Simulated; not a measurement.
All numbers below come from an electronic-structure code, DFT PBE, scalar-relativistic, plane waves, PAW. All cells share a 420 eV cutoff and Γ-centred k meshes spaced at most about 0.3 Å⁻¹ (about 0.25 or finer for metals, 2π included). No spin polarisation.

These are static total energies at zero pressure.

Two relaxed structures of La₂AlN₂:

A.

```
CELL_PARAMETERS angstrom
-2.19712 2.19712 5.98340
2.19712 -2.19712 5.98340
2.19712 2.19712 -5.98340
ATOMIC_POSITIONS crystal
La 0.33096 0.33096 0.00000
La 0.66904 0.66904 0.00000
Al 0.00000 0.00000 0.00000
N 0.75000 0.25000 0.50000
N 0.25000 0.75000 0.50000
```

B.

```
CELL_PARAMETERS angstrom
4.06214 0.00000 0.00000
-2.03107 3.51792 0.00000
0.00000 0.00000 8.75679
ATOMIC_POSITIONS crystal
La 0.66667 0.33333 0.66170
La 0.33333 0.66667 0.33830
Al 0.00000 0.00000 0.00000
N 0.66667 0.33333 0.38366
N 0.33333 0.66667 0.61633
```

Task: Which form is favoured at zero pressure, and by what margin per atom?

Result: B is lower, by 22 meV/atom. A has space group I4/mmm (No. 139), 23.1 Å³/atom and no gap on its mesh; B has space group P-3m1 (No. 164), 25.0 Å³/atom and no gap. Counting N atoms around Al and La (those within 1.25 times the shortest such distance or 1.15 times the sum of covalent radii, 1.27 where that leaves under three; the shortest distance is added where it exceeds 1.18 times the sum of covalent radii), A has La 4, Al 8 from 3.7 Å and B has La 4, Al 6 from 4.1 Å. The lower one is the more open, so pressure narrows the difference. In A, La has 4 N at 2.40 Å, 4 La at 3.66 Å, 4 Al at 3.71 Å and 1 Al at 3.96 Å; around Al lie 8 La at 3.71 Å, 8 N at 3.71 Å and 2 La at 3.96 Å; around N lie 4 La at 2.40 Å, 4 N at 3.11 Å and 4 Al at 3.71 Å. In B, La is surrounded by 4 N at 2.38–2.43 Å, 3 La at 3.68 Å and 3 Al at 3.78 Å; around Al lie 6 La at 3.78 Å, 6 Al at 4.06 Å and 6 N at 4.10 Å; N is surrounded by 4 La at 2.38–2.43 Å, 3 N at 3.11 Å, 6 N at 4.06 Å and 3 Al at 4.10 Å. Both come from invented guesses. The lowest form computed isn't among them: it has space group I4/mmm (No. 139), 18.2 Å³/atom and lies 0.47 eV/atom below the best shown.

The k mesh leaves some 4 meV/atom of noise in the energy of each metallic cell. In I4/mmm, P-3m1 an odd number of electrons in the primitive cell allows no gap without spin; a larger cell or a magnetic state could open one. Cells relaxed within their symmetry can be saddle points. Some types were kept out of the candidates beforehand, so the set may lack a known form.
